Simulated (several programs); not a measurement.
SnSeTe (Janus 1T monolayer) from semi-empirical methods to plane-wave DFT

SnSeTe as a Janus 1T monolayer, relaxed with r2SCAN in the unnamed code, was computed with several methods. The sheet's in-plane cell has a = 3.992 Å, b = 3.992 Å (γ = 120.0°), and its outermost atoms lie 3.31 Å apart along the normal. Around Sn lie 3 Se at 2.77 Å and 3 Te at 2.91 Å; around Se lie 3 Sn at 2.77 Å; around Te lie 3 Sn at 2.91 Å. No spin polarisation and no zero-point or thermal motion; the cell was built from a prototype and may be hypothetical.

```yaml
crystal:
  lattice:
    - [3.99154, 0.00000, 0.00000]
    - [-1.99577, 3.45678, 0.00000]
    - [0.00000, 0.00000, 30.33730]
  atoms:
    - { symbol: Sn, position: [0.00000, 0.00000, 0.29925] }
    - { symbol: Se, position: [0.33333, 0.66667, 0.34991] }
    - { symbol: Te, position: [0.66667, 0.33333, 0.24083] }
```
Periodic in the plane only; c spans the vacuum.

Gaps and times are for a single point on this cell. Times are rough, from shared hosts (AMD EPYC 7R13 Processor; Arm Neoverse V1; NVIDIA H100 80GB HBM3), and each method has its own mesh and cell size. PM6 (MOPAC), PM7 (MOPAC), GFN1-xTB (tblite) treat a cluster of cells at its zone centre, which samples few k points: where these miss a band edge, the gap comes out too large for that reason alone. Gaps from k meshes are read at a limited set of points (mesh, symmetry points, PBE's band edges), so each method's own least gap may be somewhat smaller. xTB and the PM methods were fitted mostly to molecules, and can miss a solid's gap by electronvolts. Minimal bases can be far off for gaps. Times of the plane-wave ladder aren't listed, since it ran on unlike processors and cards. d marks a direct gap, i an indirect one (no mark: not told apart), a dash a value that wasn't computed or didn't pass its checks.

```csv
method,kind,gap (eV),atoms computed,processor time
PM6 (MOPAC),semi-empirical,3.31,cluster,–
PM7 (MOPAC),semi-empirical,4.59,cluster,–
GFN1-xTB (tblite),tight binding,0.61,cluster,–
PBE+SOC,semilocal,overlap 0.26,3,–
PBE/single zeta (GPAW),small basis,0.28 i,3,–
light PBE (260 eV and a coarse mesh),light plane-wave,overlap 0.01,3,6.4 s
LDA,semilocal,overlap 0.11,3,–
PBE0,hybrid,1.05 i,3,–
PBE,semilocal,overlap 0.03,3,–
HSE06,hybrid,0.41 i,3,–
HSE06+SOC,hybrid,0.12 i,3,–
r2SCAN,semilocal,0.15 i,3,–
```

Against HSE06 (0.41 eV) and with closed or daggered gaps left aside, the nearest gap at the points sampled is that of PBE/single zeta (GPAW) (-0.13 eV) and the farthest that of PM7 (MOPAC) (+4.18 eV). HSE06 is only a yardstick of convenience, and nearness to it can be luck.

Runs without a result: GFN2-xTB (tblite) (single point).

With PBE the bands overlap or touch, or nearly. Semilocal functionals can close a real gap, so this doesn't show a metal; small gaps of other methods may in turn close between the points read or with spin-orbit coupling, and the solid may be a semimetal.

Only the rows marked +SOC include spin-orbit coupling.
